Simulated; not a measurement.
Input of a run:

File input:

```
crystal:
  lattice:
    - [2.48447, 0.0, 0.0]
    - [0.0, 2.48447, 0.0]
    - [0.0, 0.0, 2.48447]
  atoms:
    - { symbol: Fe, position: [0.0, 0.0, 0.0], spin: 3.0 }
    - { symbol: B, position: [0.5, 0.5, 0.5] }
hamiltonian:
  xc:
    exchange: hjs_pbesol
    correlation: pbesol
    exx: { coeff: 0.25, omega: 0.207 }
  pseudopotentials: { kind: paw }
magnetization:
  spin_polarized: true
kpoints:
  mp_grid: { grid: [6, 6, 6] }
scf:
  occupations: { method: fermi_dirac, width: 0.05 }
output:
  forces: true
  stress: true
  eigenvalues: true
  write_density: true
  write_potential: true
  elf: true
  volumetric_format: npy
relax:
  f_tol: 0.01
  max_steps: 40
  cell: { stress_tol: 0.05 }
```

(1) Estimate the space group after relaxing (to 0.05 Å).

(2) What does it give for the absolute moment?

(3) Estimate the site moments.

Results:

(1) Pm-3m (No. 221).

(2) 1.02 μB per cell.

(3) Fe +0.85; B -0.11 μB.

Caveat: the k mesh is coarse (spacing up to 0.42 Å⁻¹), so the values aren't converged, least of all with exact exchange; the magnetic or orbital state may not be the lowest; a cell with one magnetic atom can't hold antiferromagnetic order, which such compounds often take.

A run of the HSEsol cell relaxation behind this (2 atoms in its input) took 2.1 min on 2 threads of Intel Xeon Platinum 8375C (Ice Lake), with a peak memory of 0.76 GiB. The command was `dft run input.yaml --threads 2 --pin off --max-ram 5632MiB --backend cpu --events-out ev --progress --plain --runs-dir out`. The host was shared with other jobs. The program was a development build.
